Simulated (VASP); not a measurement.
# YN in VASP: one cell, several levels of theory, part 2 of 2

VASP 6.6.1, plane waves, PAW. Earlier steps stand in the parts before.

**3. Single point with r2SCAN**

Contents of INCAR:

```
ENCUT = 520.000000
SIGMA = 0.020000
EDIFF = 1.00e-07
ALGO = Normal
METAGGA = R2SCAN
PREC = Accurate
IBRION = -1
ISIF = 2
ISMEAR = -1
NBANDS = 15
NELM = 120
NSW = 0
LASPH = .TRUE.
LCHARG = .FALSE.
LWAVE = .FALSE.
LREAL = .FALSE.
```

Contents of KPOINTS:

```
KPOINTS created by Atomic Simulation Environment
0
Gamma
10 10 10
0 0 0
```

Contents of KPOINTS_OPT:

```
special points
7
Reciprocal
0.0000000000 0.0000000000 0.0000000000 1
0.5000000000 0.0000000000 0.5000000000 1
0.6250000000 0.2500000000 0.6250000000 1
0.3750000000 0.3750000000 0.7500000000 1
0.5000000000 0.5000000000 0.5000000000 1
0.5000000000 0.2500000000 0.7500000000 1
0.0000000000 0.5000000000 0.5000000000 1
```

Contents of POSCAR:

```
Y  N
 1.0000000000000000
     0.0725075393000000    2.4471142377000001    2.4471142377000001
     2.4471142377000001    0.0725075393000000    2.4471142377000001
     2.4471142377000001    2.4471142377000001    0.0725075393000000
 Y   N
   1   1
Cartesian
  0.0000000000000000  0.0000000000000000  0.0000000000000000
  2.4833680073500002  2.4833680073500002  2.4833680073500002
```

Launch:

```sh
mpirun -np 1 vasp_std
```

Standard output, without the iteration lines:

```text
POSCAR found type information on POSCAR Y N
 POSCAR found :  2 types and       2 ions
 -----------------------------------------------------------------------------
|                                                                             |
|                                                                             |
|     You enforced a specific xc type in the INCAR file but a different       |
|     I HOPE YOU KNOW WHAT YOU ARE DOING!                                     |
|                                                                             |
 -----------------------------------------------------------------------------

 LDA part: xc-table for (None), standard interpolation
 POSCAR, INCAR and KPOINTS ok, starting setup
 FFT: planning ... GRIDC
 FFT: planning ... GRID_SOFT
 FFT: planning ... GRID
 WAVECAR not read
 entering main loop
 Start KPOINTS_OPT (optional k-point list driver)
k-point batch [1-7\7]
```

OSZICAR:

```text
N       E                     dE             d eps       ncg     rms          rms(c)
DAV:   1     0.341697150977E+02    0.34170E+02   -0.86416E+03  3504   0.110E+03
DAV:   2    -0.384991695982E+02   -0.72669E+02   -0.66305E+02  4708   0.234E+02
DAV:   3    -0.415833202484E+02   -0.30842E+01   -0.30603E+01  4512   0.412E+01
DAV:   4    -0.416364394195E+02   -0.53119E-01   -0.53097E-01  4058   0.521E+00
DAV:   5    -0.416370837306E+02   -0.64431E-03   -0.64430E-03  4258   0.471E-01    0.352E+01
DAV:   6    -0.331765583447E+02    0.84605E+01   -0.59868E+00  4257   0.229E+01    0.338E+01
DAV:   7    -0.333518463913E+02   -0.17529E+00   -0.43097E-01  4138   0.581E+00    0.220E+01
DAV:   8    -0.333769288591E+02   -0.25082E-01   -0.11647E-01  5326   0.309E+00    0.251E+00
DAV:   9    -0.333729803119E+02    0.39485E-02   -0.16216E-02  4201   0.996E-01    0.599E-01
DAV:  10    -0.333728947043E+02    0.85608E-04   -0.13377E-03  4068   0.427E-01    0.236E-01
DAV:  11    -0.333729235578E+02   -0.28854E-04   -0.21521E-04  4089   0.148E-01    0.660E-02
DAV:  12    -0.333729130698E+02    0.10488E-04   -0.26308E-05  4474   0.544E-02    0.553E-02
DAV:  13    -0.333729152922E+02   -0.22224E-05   -0.70888E-06  3998   0.279E-02    0.819E-03
DAV:  14    -0.333729153496E+02   -0.57417E-07   -0.41140E-07  4523   0.619E-03
   1 F= -.33372915E+02 E0= -.33372915E+02  d E =-.589407E-07
       N       E                     dE             ncg
DAV:   1     0.206228558727E+04   -0.47991E+04      210
DAV:   2     0.161546826526E+04   -0.44682E+03      287
DAV:   3     0.159582195238E+04   -0.19646E+02      282
DAV:   4     0.159546708801E+04   -0.35486E+00      267
DAV:   5     0.159546476927E+04   -0.23187E-02      252
DAV:   6     0.159546474349E+04   -0.25783E-04      267
DAV:   7     0.159546474324E+04   -0.24658E-06      252
DAV:   8     0.159546474324E+04   -0.30664E-08      189
```

From OUTCAR:

```text
k-points           NKPTS =    116   k-points in BZ     NKDIM =    116   number of bands    NBANDS=     15

   NELECT =      16.0000    total number of electrons

   dimension x,y,z NGX =    28 NGY =   28 NGZ =   28
   dimension x,y,z NGXF=    56 NGYF=   56 NGZF=   56

  energy-cutoff  :      520.00
  volume of cell :       28.01
      direct lattice vectors                 reciprocal lattice vectors
     0.072507539  2.447114238  2.447114238    -0.213635090  0.207487280  0.207487280
     2.447114238  0.072507539  2.447114238     0.207487280 -0.213635090  0.207487280
     2.447114238  2.447114238  0.072507539     0.207487280  0.207487280 -0.213635090

 k-points in reciprocal lattice and weights: KPOINTS created by Atomic Simulation Env
   0.00000000  0.00000000  0.00000000       0.001
   0.10000000 -0.00000000 -0.00000000       0.006
   0.20000000 -0.00000000 -0.00000000       0.006
   0.30000000  0.00000000 -0.00000000       0.006
   0.40000000  0.00000000  0.00000000       0.006
   0.50000000  0.00000000  0.00000000       0.003
   0.10000000  0.10000000 -0.00000000       0.006
   0.20000000  0.10000000 -0.00000000       0.012
[... 108 more k-points ...]

 E-fermi :   4.5691

 k-point     1 :       0.0000    0.0000    0.0000
  band No.  band energies     occupation
      1     -37.7214      2.00000
      2     -16.6829      2.00000
      3     -16.6531      2.00000
      4     -16.6531      2.00000
      5      -9.4817      2.00000
      6       4.1498      2.00000
      7       4.3620      1.99994
      8       4.3620      1.99994
      9       7.4873      0.00000
     10       8.0919      0.00000
     11       8.0919      0.00000
     12       9.6440      0.00000
     13      10.0833      0.00000
     14      10.0833      0.00000
     15      16.0743      0.00000

 k-point     2 :       0.1000   -0.0000   -0.0000
  band No.  band energies     occupation
      1     -37.7065      2.00000
      2     -16.8125      2.00000
      3     -16.6864      2.00000
      4     -16.6650      2.00000
      5      -9.2815      2.00000
      6       3.7045      2.00000
      7       3.8139      2.00000
      8       4.0120      2.00000
      9       7.7520      0.00000
     10       8.1503      0.00000
     11       8.3515      0.00000
     12      10.2212      0.00000
     13      10.6367      0.00000
     14      10.6416      0.00000
     15      16.8061      0.00000

 k-point     3 :       0.2000   -0.0000   -0.0000
  band No.  band energies     occupation
      1     -37.6672      2.00000
      2     -17.1907      2.00000
      3     -16.7039      2.00000
      4     -16.6960      2.00000
      5      -8.7801      2.00000
      6       2.4933      2.00000
      7       3.0080      2.00000
      8       3.2903      2.00000
      9       8.2696      0.00000
     10       8.5685      0.00000
     11       9.0761      0.00000
     12      11.4652      0.00000
     13      11.9553      0.00000
     14      11.9864      0.00000
     15      18.5190      0.00000

 k-point     4 :       0.3000    0.0000   -0.0000
  band No.  band energies     occupation
      1     -37.6182      2.00000
      2     -17.6118      2.00000
      3     -16.7338      2.00000
      4     -16.7246      2.00000
      5      -8.1867      2.00000
      6       1.2824      2.00000
      7       2.2766      2.00000
      8       2.6072      2.00000
      9       8.8582      0.00000
     10       9.6007      0.00000
     11      10.1425      0.00000
     12      12.5573      0.00000
     13      13.5189      0.00000
     14      13.5787      0.00000
     15      19.6372      0.00000

 k-point     5 :       0.4000    0.0000    0.0000
  band No.  band energies     occupation
      1     -37.5780      2.00000
      2     -17.9240      2.00000
      3     -16.7640      2.00000
      4     -16.7411      2.00000
      5      -7.7107      2.00000
      6       0.4197      2.00000
      7       1.7895      2.00000
      8       2.1502      2.00000
      9       9.7898      0.00000
     10      10.7466      0.00000
     11      11.2622      0.00000
     12      12.6300      0.00000
     13      14.9186      0.00000
     14      14.9983      0.00000
     15      19.5464      0.00000

 k-point     6 :       0.5000    0.0000    0.0000
  band No.  band energies     occupation
      1     -37.5626      2.00000
      2     -18.0378      2.00000
      3     -16.7754      2.00000
      4     -16.7473      2.00000
      5      -7.5264      2.00000
      6       0.1046      2.00000
      7       1.6204      2.00000
      8       1.9916      2.00000
      9      10.4799      0.00000
     10      11.5471      0.00000
     11      11.8012      0.00000
     12      11.9076      0.00000
     13      15.6038      0.00000
     14      15.7004      0.00000
     15      18.6592      0.00000

 k-point     7 :       0.1000    0.1000   -0.0000
  band No.  band energies     occupation
      1     -37.7026      2.00000
      2     -16.8131      2.00000
      3     -16.7110      2.00000
      4     -16.6881      2.00000
      5      -9.2335      2.00000
      6       3.1744      2.00000
      7       4.0316      2.00000
      8       4.1764      2.00000
      9       7.3836      0.00000
     10       8.3994      0.00000
     11       8.7219      0.00000
     12       9.9484      0.00000
     13      10.2302      0.00000
     14      11.5548      0.00000
     15      16.9801      0.00000

 k-point     8 :       0.2000    0.1000   -0.0000
  band No.  band energies     occupation
      1     -37.6723      2.00000
      2     -17.0796      2.00000
      3     -16.7497      2.00000
      4     -16.7112      2.00000
      5      -8.8819      2.00000
      6       2.3233      2.00000
      7       3.5349      2.00000
      8       3.6760      2.00000
      9       7.3280      0.00000
     10       9.0891      0.00000
     11       9.3497      0.00000
     12      10.6580      0.00000
     13      10.9230      0.00000
     14      12.9470      0.00000
     15      18.3337      0.00000

[... the tables of k-points 9 to 116 left out ...]

  Total        1.5044675      1.5044675      1.5044675     -0.7487872     -0.7487872     -0.7487872
  in kB       86.0674489     86.0674489     86.0674489    -42.8365560    -42.8365560    -42.8365560
  external PRESSURE =      86.0674489 kB  Pullay stress =       0.0000000 kB

 POSITION                                       TOTAL-FORCE (eV/Angst)
 -----------------------------------------------------------------------------------
      0.00000      0.00000      0.00000        -0.000000      0.000000     -0.000000
      2.48337      2.48337      2.48337         0.000000      0.000000      0.000000
 -----------------------------------------------------------------------------------
    total drift:                                0.000000      0.000000      0.000000

  FREE ENERGIE OF THE ION-ELECTRON SYSTEM (eV)
  ---------------------------------------------------
  free  energy   TOTEN  =       -33.3729153496 eV

  energy  without entropy=      -33.3729152907  energy(sigma->0) =      -33.37291532
```

Hardware: 1 MPI rank of Intel Xeon Platinum 8488C, shared host.

The levels at the points of KPOINTS_OPT are read from vasprun.xml.

Band energies at the special points (eV, zero at the top of v, the last band that the electrons fill by count):

| point | v−1 | v | c | c+1 |
| --- | --- | --- | --- | --- |
| Γ | 0.00 | 0.00 | 3.13 | 3.73 |
| X | -0.52 | -0.36 | 0.42 | 7.50 |
| U | -1.63 | -1.32 | 2.71 | 7.08 |
| K | -1.63 | -1.32 | 2.71 | 7.08 |
| L | -2.26 | -2.26 | 6.24 | 6.83 |
| W | -1.65 | -1.52 | 4.42 | 4.56 |

The r2SCAN gap is 0.42 eV and indirect (Γ to (0.50, 0.50, 0.00)), with 0.78 eV as the least direct one. The pressure is 8.61 GPa; the forces vanish within 0.01 eV/Å.

**4. Summary**

This closing draws on all 2 parts.

| level | gap (eV) | pressure (GPa) | unnamed code: gap (eV) | unnamed code: pressure (GPa) |
| --- | --- | --- | --- | --- |
| PBE | 0.03 | 9.05 | 0.03 | 9.26 |
| r2SCAN | 0.42 | 8.61 | 0.41 | 8.54 |

The gap spans 0.03 eV (PBE) to 0.42 eV (r2SCAN). The two programs agree on the gap within 0.02 eV, far less than the spread between functionals. The two codes have different PAW datasets and cutoffs.

Wall-clock times with 2 atoms in the input: PBE single point, 65 s; r2SCAN single point, 3.7 min. They ran on one MPI rank of Intel Xeon Platinum 8488C. Each time covers all that its run computed. The machines were shared, so the times are rough.
